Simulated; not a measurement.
# The stack of 2H-WS2 under Sc2NF2 MXene, upper layer turned by 180° between two gates

Aim: charge, voltage and capacitance of the stack of 2H-WS2 under Sc2NF2 MXene, upper layer turned by 180° in a field-effect set-up.

Calculated with an electronic-structure code; plane-wave DFT, PBE-D3(BJ), built-in PAW.

## (1) Starting point

The cell holds 8 atoms: 2 S, 1 W, 2 F, 2 Sc and 1 N. Its edges and angles: a = 3.167 Å, b = 3.167 Å, c = 52.806 Å, α = 90.0°, β = 90.0°, γ = 120.0°. Regions: layer 1: 2H-WS2, 3 atoms (2 S and 1 W); layer 2: Sc2NF2 MXene, 5 atoms (2 F, 2 Sc and 1 N). Vacuum lies along c.

## (2) Relaxing the slab

The starting cell is a guess, so the in-plane lattice and the atoms are relaxed first, with the slab cut off from its images along the normal.

input.yaml

```yaml
crystal:
  lattice:
    - [3.16729, 0.0, 0.0]
    - [-1.583645, 2.7429536012, 0.0]
    - [0.0, 0.0, 52.8058599271]
  atoms:
    - { symbol: S, position: [0.3333333333, 0.6666666667, 0.3967362719] }
    - { symbol: W, position: [0.0, 0.0, 0.4296456899] }
    - { symbol: S, position: [0.3333333333, 0.6666666667, 0.4625551078] }
    - { symbol: F, position: [0.0, 0.0, 0.5165263907] }
    - { symbol: Sc, position: [0.6666666667, 0.3333333333, 0.5363235614], spin: 1.0 }
    - { symbol: "N", position: [0.3333333333, 0.6666666667, 0.5598950594] }
    - { symbol: Sc, position: [0.0, 0.0, 0.5834665574], spin: 1.0 }
    - { symbol: F, position: [0.6666666667, 0.3333333333, 0.6032637281] }
  periodic: [true, true, false]
magnetization:
  spin_polarized: true
kpoints:
  mp_grid: { grid: [12, 12, 1] }
hamiltonian:
  xc: pbe
  dispersion: d3bj
scf:
  occupations: { method: fermi_dirac, width: 0.05 }
  convergence: { dr2_threshold: 1.0e-09 }
relax:
  f_tol: 0.004
  max_steps: 90
  cell: {}
output:
  write_potential: true
  write_density: true
  volumetric_format: npy
```

Run with:

```bash
$ dft run input.yaml --threads 4 --pin off --max-ram 12288MiB --backend cpu --events-out ev --progress --plain --runs-dir out
```

Numbers of over 12 decimals in the logs are rounded to 6 here.

What it wrote:

```text
Warning: relax.cell: scf.convergence.dr2_threshold = 1e-9 eV is looser than the 1.83043332807e-10 eV advised for a relaxation that steers and ends on the stress (1e-10 eV for each atom of the cell: 8, times the square of relax.cell.stress_2d_tol = 0.05 N/m over 20.9 Å (the atoms' height at the walk's start and 5 Å past either face), 2.392e-2 GPa, over a crystal's default 0.05). What an SCF threshold leaves in a stress goes as its square root, and in the free energy as the threshold itself, and one threshold admits the most on a small cell: [figures from the program's tests cut] Set scf.convergence.dr2_threshold to 1.83043332807e-10 eV or tighter. [rest of the remark cut]
Engine: dft, aarch64-unknown-linux-gnu
Pseudopotentials: kind: paw
Pseudopotential: S, paw, valence charge 6, recommended cutoff 420 eV (normal), S.paw
Pseudopotential: W, paw, valence charge 14, recommended cutoff 420 eV (normal), W.paw
Pseudopotential: F, paw, valence charge 7, recommended cutoff 420 eV (normal), F.paw
Pseudopotential: Sc, paw, valence charge 11, recommended cutoff 420 eV (normal), Sc.paw
Pseudopotential: N, paw, valence charge 5, recommended cutoff 420 eV (normal), N.paw
Functional definition: PBE
  parameter kappa = 0.804
  parameter beta = 0.066725
  exchange = pbe_x(kappa = kappa, mu = beta*pi^2/3)
  correlation = pbe_c(beta = beta)
Crystal: 8 atoms, lattice volume = 458.763 Å³
Basis set: ecut = 420 eV, 8901 PW (Γ), exchange–correlation on 48×48×720 points (8 copies of the dense FFT grid, shifted against one another)
Bands: 43, of which v1, the nominal top of the filled ones, is band 34 counted from 1 (33 counted from 0)
Symmetry: 6 space group operations
Space group: P3m1 (ITA 156), of the structure as read, at distance tolerance 7.7e-5 Å
Magnetic group: BNS 156.49 (UNI 1279), of the structure as read, at distance tolerance 7.7e-5 Å
k-points: 19 of 144 (time reversal used)
Non-local potential: S, projectors of the file, l = 0: 2, l = 1: 2, l = 2: 2
Non-local potential: W, projectors of the file, l = 0: 3, l = 1: 2, l = 2: 2, l = 3: 1
Non-local potential: F, projectors of the file, l = 0: 2, l = 1: 2, l = 2: 1
Non-local potential: Sc, projectors of the file, l = 0: 3, l = 1: 2, l = 2: 3, l = 3: 1
Non-local potential: N, projectors of the file, l = 0: 2, l = 1: 2, l = 2: 1
PAW form: soft (Blöchl's): semilocal exchange-correlation on the pseudo side does not see the compensation charge
PAW one-centre angular grid: S, 110 points (default); XC on 64 Gauss nodes
PAW one-centre angular grid: W, 590 points (default); XC on 64 Gauss nodes
PAW one-centre angular grid: F, 110 points (default); XC on 64 Gauss nodes
PAW one-centre angular grid: Sc, 590 points (default); XC on 64 Gauss nodes
PAW one-centre angular grid: N, 110 points (default); XC on 64 Gauss nodes
Starting moments: Σ|m| = 2 μB on 2 of 8 sites
Initial wavefunctions: pseudopotential atomic-orbital guess
Functional: x = pbe(κ = 0.804, μ = 0.219515), c = pbe(β = 0.066725)
SCF iter   1: F=—  HF=-18478.934071 eV  |F-HF|=—  |Δ(HF+E_count)|=         —  Δρ=2.99e-2 (↑2.99e-2 ↓2.75e-2)  dr2=2.39e1  dr2_m=3.75e-1  M=0.655 μB ∫|m|=0.737 μB  β_m=0.30  ethr=3.10e-3  ⟨swp⟩=12.0  Hψ=10756  notcnv=0
Mixer restart at iter 1: flushing history
preconditioner: auto → LDOS  [metal: Δε(μ)=0.071 eV  Ē_g=9.931 eV  σ=0.050 eV  W_gap=0.34  n_scr=32 (ndim 8)  ℏωp=10.8 eV  f_vac=0.726  D(μ)=1.34/eV (n_scr^D=12)]
spin=Collinear: LDOS preconditioning applied to the charge; magnetization (m = ρ↑ − ρ↓) channel mixes plain (no charge-response kernel on spin).
SCF iter   2: F=—  HF=-18474.396716 eV  |F-HF|=—  |Δ(HF+E_count)|=    4.54e0  Δρ=1.33e-2 (↑1.33e-2 ↓1.11e-2)  dr2=3.38e0  dr2_m=2.16e-1  M=0.498 μB ∫|m|=0.627 μB  β_m=0.39  ethr=3.10e-3  ⟨swp⟩=4.3  Hψ=3727  notcnv=0  defer=111
SCF iter   3: F=—  HF=-18473.863921 eV  |F-HF|=—  |Δ(HF+E_count)|=   5.33e-1  Δρ=6.00e-3 (↑6.00e-3 ↓5.91e-3)  dr2=5.61e-1  dr2_m=5.87e-2  M=0.416 μB ∫|m|=0.519 μB  β_m=0.55  ethr=3.10e-3  ⟨swp⟩=4.1  Hψ=3718  notcnv=0  defer=111
SCF iter   4: F=—  HF=-18474.696899 eV  |F-HF|=—  |Δ(HF+E_count)|=   8.33e-1  Δρ=1.02e-2 (↑1.02e-2 ↓7.42e-3)  dr2=3.98e1  dr2_m=3.33e-2  M=0.156 μB ∫|m|=0.267 μB  β_m=0.33  ethr=8.38e-4  ⟨swp⟩=5.1  Hψ=4059  notcnv=0  defer=124  recentre
SCF iter   5: F=—  HF=-18473.949518 eV  |F-HF|=—  |Δ(HF+E_count)|=   7.47e-1  Δρ=3.34e-3 (↑3.20e-3 ↓3.34e-3)  dr2=2.91e-1  dr2_m=2.36e-2  M=0.309 μB ∫|m|=0.384 μB  β_m=0.66  ethr=8.38e-4  ⟨swp⟩=5.3  Hψ=3674  notcnv=0  defer=61
SCF iter   6: F=—  HF=-18474.074460 eV  |F-HF|=—  |Δ(HF+E_count)|=         —  Δρ=3.06e-3 (↑2.79e-3 ↓3.06e-3)  dr2=1.06e0  dr2_m=8.20e-3  M=0.043 μB ∫|m|=0.094 μB  β_m=0.66  ethr=4.34e-4  ⟨swp⟩=4.3  Hψ=3400  notcnv=0  defer=76
SCF iter   7: F=—  HF=-18474.977182 eV  |F-HF|=—  |Δ(HF+E_count)|=   9.03e-1  Δρ=9.07e-3 (↑9.07e-3 ↓8.92e-3)  dr2=2.75e1  dr2_m=9.70e-4  M=0.022 μB ∫|m|=0.049 μB  β_m=0.30  ethr=4.34e-4  ⟨swp⟩=7.0  Hψ=5319  notcnv=0  defer=82  recentre
SCF iter   8: F=—  HF=-18474.002036 eV  |F-HF|=—  |Δ(HF+E_count)|=   9.75e-1  Δρ=1.45e-3 (↑1.05e-3 ↓1.45e-3)  dr2=2.43e-1  dr2_m=1.44e-3  M=0.025 μB ∫|m|=0.053 μB  β_m=0.48  ethr=4.34e-4  ⟨swp⟩=6.2  Hψ=5051  notcnv=0  defer=62
SCF iter   9: F=—  HF=-18473.989410 eV  |F-HF|=—  |Δ(HF+E_count)|=   1.26e-2  Δρ=4.94e-4 (↑4.94e-4 ↓4.63e-4)  dr2=4.88e-2  dr2_m=5.34e-4  M=0.016 μB ∫|m|=0.035 μB  β_m=0.47  ethr=3.63e-4  ⟨swp⟩=3.4  Hψ=2511  notcnv=0  defer=70
SCF iter  10: F=—  HF=-18473.987870 eV  |F-HF|=—  |Δ(HF+E_count)|=   1.54e-3  Δρ=2.90e-4 (↑2.60e-4 ↓2.90e-4)  dr2=1.43e-2  dr2_m=2.08e-4  M=0.013 μB ∫|m|=0.028 μB  β_m=0.56  ethr=7.28e-5  ⟨swp⟩=2.2  Hψ=2143  notcnv=0  defer=68
SCF iter  11: F=—  HF=-18473.988150 eV  |F-HF|=—  |Δ(HF+E_count)|=   2.80e-4  Δρ=1.73e-4 (↑1.46e-4 ↓1.73e-4)  dr2=1.32e-2  dr2_m=3.30e-5  M=0.006 μB ∫|m|=0.013 μB  β_m=0.68  ethr=2.13e-5  ⟨swp⟩=2.5  Hψ=2121  notcnv=0  defer=69
SCF iter  12: F=—  HF=-18473.988038 eV  |F-HF|=—  |Δ(HF+E_count)|=   1.12e-4  Δρ=9.66e-5 (↑9.66e-5 ↓7.96e-5)  dr2=5.03e-3  dr2_m=3.48e-6  M=0.003 μB ∫|m|=0.008 μB  β_m=0.67  ethr=1.97e-5  ⟨swp⟩=1.3  Hψ=1672  notcnv=0  defer=69
SCF iter  13: F=—  HF=-18473.987977 eV  |F-HF|=—  |Δ(HF+E_count)|=   6.07e-5  Δρ=6.23e-5 (↑6.23e-5 ↓4.33e-5)  dr2=1.37e-3  dr2_m=3.06e-6  M=0.002 μB ∫|m|=0.006 μB  β_m=0.69  ethr=7.51e-6  ⟨swp⟩=1.5  Hψ=1844  notcnv=0  defer=69
SCF iter  14: F=—  HF=-18473.987959 eV  |F-HF|=—  |Δ(HF+E_count)|=   1.78e-5  Δρ=1.71e-5 (↑1.71e-5 ↓9.39e-6)  dr2=1.76e-5  dr2_m=2.33e-7  M=0.001 μB ∫|m|=0.003 μB  β_m=0.85  ethr=2.05e-6  ⟨swp⟩=1.7  Hψ=1867  notcnv=0  defer=69
[...]
relax step   8: F+E_penalty+E_count = -18474.66541094 eV  Δ(F+E_penalty+E_count) = -7.588e-8 eV  max|allowed force component| = 4.093e-5 eV/Å  Δτ_max = 0.0002 Å  P = -0.000 N/m  Ω = 458.705 Å³  energy of the carried Pulay correction = +2.710e-5 eV  fix = [c, alpha, beta]  reactions: c -0.000 N/m  (7 SCF iters, accepted)
Initial wavefunctions: pseudopotential atomic-orbital guess (no wavefunctions were taken with the density)
iter 1 solved again at ethr=4.60e-7 eV; its pass at ethr=3.10e-3 eV (dr2=3.08e-4 eV) is discarded
SCF iter   1: F=—  HF=-18474.665548 eV  |F-HF|=—  |Δ(HF+E_count)|=         —  Δρ=1.02e-6 (↑1.02e-6 ↓1.02e-6)  dr2=9.37e-9  dr2_m=1.62e-12  M=0.000 μB ∫|m|=0.000 μB  β_m=0.65  ethr=4.60e-7  ⟨swp⟩=6.5  Hψ=18440  notcnv=0
eigensolver tolerance schedule: the retry pair's looser diagonalisation over-reported the residual by 32903.13 of it (diagonalisation noise at an unbounded share of the residual, at the tolerance the schedule requests for it); recorded, not acted on — ethr = c·dr2/N_el stays at c = 1.0e-1
preconditioner: auto → Resta (q_TF=auto, 1.980 Å⁻¹)  ε∞=2.5  [insulator: Δε(μ)=0.193 eV  Ē_g=8.972 eV  σ=0.050 eV  W_gap=0.70  n_scr=32 (ndim 8)  ℏωp=10.8 eV  f_vac=0.739  D(μ)=1.03/eV (n_scr^D=10)  ε∞_Penn≈2.5  vacuum switching on, ρ_ref=5.8e-3 e/Å³]
spin=Collinear: Resta preconditioning applied to the charge; magnetization (m = ρ↑ − ρ↓) channel mixes plain (no charge-response kernel on spin).
SCF iter   2: F=—  HF=-18474.665385 eV  |F-HF|=—  |Δ(HF+E_count)|=   1.63e-4  Δρ=1.24e-6 (↑1.24e-6 ↓1.24e-6)  dr2=2.00e-8  dr2_m=3.14e-13  M=0.000 μB ∫|m|=0.000 μB  β_m=0.30  ethr=1.40e-11  ⟨swp⟩=7.6  Hψ=8228  notcnv=0
SCF iter   3: F=—  HF=-18474.665385 eV  |F-HF|=—  |Δ(HF+E_count)|=   4.21e-9  Δρ=4.30e-7 (↑4.29e-7 ↓4.30e-7)  dr2=2.04e-9  dr2_m=5.07e-13  M=0.000 μB ∫|m|=0.000 μB  β_m=0.35  ethr=1.40e-11  ⟨swp⟩=2.3  Hψ=2491  notcnv=0
SCF iter   4: F=-18474.665385 eV  HF=-18474.665385 eV  |F-HF|=3.71e-10  |Δ(HF+E_count)|=  6.58e-10  Δρ=2.25e-7 (↑2.24e-7 ↓2.25e-7)  dr2=6.26e-10  dr2_m=3.64e-13  M=0.000 μB ∫|m|=0.000 μB  ethr=1.49e-12  ⟨swp⟩=16.2  Hψ=15157  notcnv=0
the starting moments were not kept: the SCF closed with an absolute magnetisation of 3.7e-7 μB, where they sum to 2 μB in size (2 sites). That is at most 0.1 of that sum. Measured as dr2_m measures the in/out step, that magnetisation stands 1.6e-14 eV from none, at or under the dr2_threshold of 1.0e-9 eV: it is no larger than a step whose dr2_m would equal this threshold.
SCF 9 converged in 4 iterations: F = -18474.665385 eV  dr2 = 6.26e-10
relax step   9: F+E_penalty+E_count = -18474.66538517 eV  Δ(F+E_penalty+E_count) = +2.577e-5 eV  max|allowed force component| = 4.195e-5 eV/Å  Δτ_max = 0.0000 Å  P = +0.010 N/m  Ω = 458.705 Å³  fix = [c, alpha, beta]  reactions: c +0.000 N/m  stress off target by 9.67e-3 N/m on what of the cell is left free  SCF on the basis re-selected at this cell (its energy is not comparable with the rows above)  (4 SCF iters)
basis re-selected at this cell: Δ(F+E_penalty+E_count) = +2.577e-5 eV, ΔP = +0.010 N/m vs the last step (what re-selecting the basis moved, of the pressure what is left beyond the Pulay correction that the steps carried, after the strain that the cell walked since its last selection, with what the two solves' SCF thresholds leave and, on support functions, any second-order correction that the steps lacked; it is no m [...]
WARN: The output density's exchange-correlation potential varies sharply where the density is thin. Do not read a vacuum level from v_tot or v_xc, or from such a field of the output density. On a cell that repeats whose density bears no net charge and no dipole along the vacuum's axis use v_es (v_loc + v_h of the components); under efield.dipole_correction with no amplitude use v_es + v_field, which holds any externa [...]
SCF converged after 4 iterations
Magnetization: 0.0000 μB (33.5000 up, 33.5000 down)
Absolute magnetization: 0.0000 μB (∫|ρ↑−ρ↓|, with the PAW one-centre terms)
Spin contamination: 0.0000 ħ² per cell (⟨S²⟩ above its minimum at these occupations)
Per-site moments (μB) at R_I (Å): [(-5.303143924761712e-9, 0.994961), (-7.800288674757543e-9, 0.994125), (1.2103797215848849e-8, 0.994125), (-9.388261494348714e-10, 0.899261), (-1.0022364045153623e-8, 0.899261), (2.9331041883061483e-9, 0.907368), (1.5541309728906704e-8, 0.902293), (1.0544569887704959e-8, 0.902293)]
Free energy (F): -18474.665385 eV
Harris-Foulkes:  -18474.665385 eV  (|F-HF|=3.71e-10)
Internal energy: -18474.656015 eV  (E = F + TS)
E sigma→0 (E₀):  -18474.660700 eV
Entropy (-TS):   -0.009371 eV (-1.171 meV/atom)
Fermi energy:    -3.907856 eV
--- Per-component energies (eV) ---
  E_band       = -1573.946853
  E_kinetic    = 1741.226804
  E_local      = -427104.691587  (includes V_loc(G=0)·N_el)
  E_nonlocal   = 411.856519
  E_hartree    = 212427.901592
  E_xc         = -895.500724
  E_vxc        = -960.994085  (∫ρ·V_xc dr)
  E_paw        = -12201.623066  (= ΣΔE_a)
  E_vpaw       = -517.147404  (= ΣTr[D̂ρ^β])
  E_aug_tail   = 0.004172  (compensation charges beyond the density's cutoff)
  E_ewald      = 207148.279144
  E_disp       = -2.108869  (pairwise vdW)
  E_smearing   = -0.009371  (= −TS)
  E_closure    = -0.000000  (closes the sum)
  Σ components = -18474.665385   (vs F -18474.665385, Δ=0.00e0)
--- Forces (eV/Å), atoms counted from 1 ---
  atom   1  S      0.00000000    -0.00000000    -0.00003971
  atom   2  W      0.00000000     0.00000000    -0.00000563
  atom   3  S      0.00000000     0.00000000    -0.00001554
  atom   4  F      0.00000000    -0.00000000     0.00000970
  atom   5  Sc     0.00000000     0.00000000     0.00004122
  atom   6  N      0.00000000     0.00000000    -0.00003016
  atom   7  Sc     0.00000000    -0.00000000     0.00003392
  atom   8  F      0.00000000     0.00000000     0.00000034
  max |Σ_I F_I| component: 5.86e-6 eV/Å
--- 2D stress c σ (N/m, compression-positive) ---
        0.009673       0.000000      -0.000000
       -0.000000       0.009673      -0.000000
       -0.000000      -0.000000       0.000000
  P = ½ c Tr σ = 0.0097 N/m
--- Band table (eV; the first three rows and the last of 38) ---
  k-point 0 ↑: bands = [... 30 lower, -7.2491, -7.2491, -5.7177, -2.9714, -2.9714, -2.8444, -2.7353, -2.7353, ... 5 higher]
  k-point 1 ↑: bands = [... 30 lower, -7.4318, -7.0434, -5.7773, -3.1535, -2.8740, -2.8565, -2.8343, -2.7957, ... 5 higher]
  k-point 2 ↑: bands = [... 30 lower, -7.6183, -7.0467, -6.0448, -3.5910, -3.2806, -2.9170, -2.8173, -2.6133, ... 5 higher]
  k-point 18 ↓: bands = [... 30 lower, -8.2709, -8.0640, -5.6574, -3.7728, -2.7254, -2.4386, -2.3230, -2.2616, ... 5 higher]
  the weakly bound empty levels are not read free of the cell's end (no_gap_told)
--- Relaxed structure (8 steps of the walk, 8 accepted, 1 SCFs on fresh bases) ---
  F+E_penalty+E_count = -18474.66538517 eV   max|allowed force component| = 4.195e-5 eV/Å   (the final SCF, on the basis selected at the relaxed cell)
  cell:  # Å, volume = 458.7048 Å³
    - [3.167089, 0, 0]
    - [-1.583545, 2.742780, 0]
    - [0, 0, 52.8058599271]
  atoms:
    - { symbol: S, position: [0.333333, 0.666667, 0.401595] }
    - { symbol: W, position: [-1.6358898971811564e-17, -3.238150488543893e-17, 0.431384] }
    - { symbol: S, position: [0.333333, 0.666667, 0.461114] }
    - { symbol: F, position: [-2.2642499881817167e-17, -3.2381504885438934e-17, 0.513172] }
    - { symbol: Sc, position: [0.666667, 0.333333, 0.535651] }
    - { symbol: N, position: [0.333333, 0.666667, 0.558817] }
    - { symbol: Sc, position: [-2.0347262593910175e-17, -3.238150488543893e-17, 0.581973] }
    - { symbol: F, position: [0.666667, 0.333333, 0.604706] }
```

Elapsed: 4.7 min, on 4 threads of Arm Neoverse V1, shared host; peak memory 1.2 GiB.

Step by step:

```
step  energy less that of the first step (eV)  largest force component (eV/Å)  volume (Å³)
   1                                   0.0000                          2.5751       458.76
   2                                  -0.6160                          0.6983       458.68
   3                                  -0.6617                          0.4272       453.91
   4                                  -0.6763                          0.0639       459.44
   5                                  -0.6773                          0.0244       458.76
   6                                  -0.6774                          0.0182       458.71
   7                                  -0.6774                          0.0046       458.70
   8                                  -0.6774                          0.0000       458.70
  9*                                  -0.6774                          0.0000       458.70
```

Relaxation steps marked * repeat the geometry before them on a plane-wave basis chosen anew for their cell, so energy and pressure can jump there.

Forces are held to the 6 operations that the run works with; a distortion that breaks them can't arise in this run.

```
cell as run  before  after  change
      a (Å)   3.167  3.167  -0.0 %
      b (Å)   3.167  3.167  -0.0 %
```

The atoms that moved most (Å, along periodic axes as changes of fractional coordinates times the final cell, across vacuum about the mean position):

```
atom     dx     dy      dz  length
  S1  0.000  0.000   0.257   0.257
  F4  0.000  0.000  -0.177   0.177
  W2  0.000  0.000   0.092   0.092
 Sc7  0.000  0.000  -0.079   0.079
  F8  0.000  0.000   0.076   0.076
  S3  0.000  0.000  -0.076   0.076
  N6  0.000  0.000  -0.057   0.057
 Sc5  0.000  0.000  -0.035   0.035
```

Numbers from this step:

| Item | Value |
| --- | --- |
| energy at zero smearing | -18474.6607 eV |

The lattice constant a goes from 3.167 to 3.167 Å.

(Continued in part 2 of 3.)

[Logs are printed without paths, hosts, clocks, repeated set-up lines and the standing remarks that a program may print on its own settings, such as how far it seeks lower states.]

[Hosts, paths, dates, database ids (printed as entryN), source tags and the programs' standing remarks are cut or masked in the printed files.]

[Maps of the electrostatic potential energy from the program leave out the sawtooth potential of an applied field or a dipole correction, so their vacuum need not be flat; planar profiles and work functions include it.]
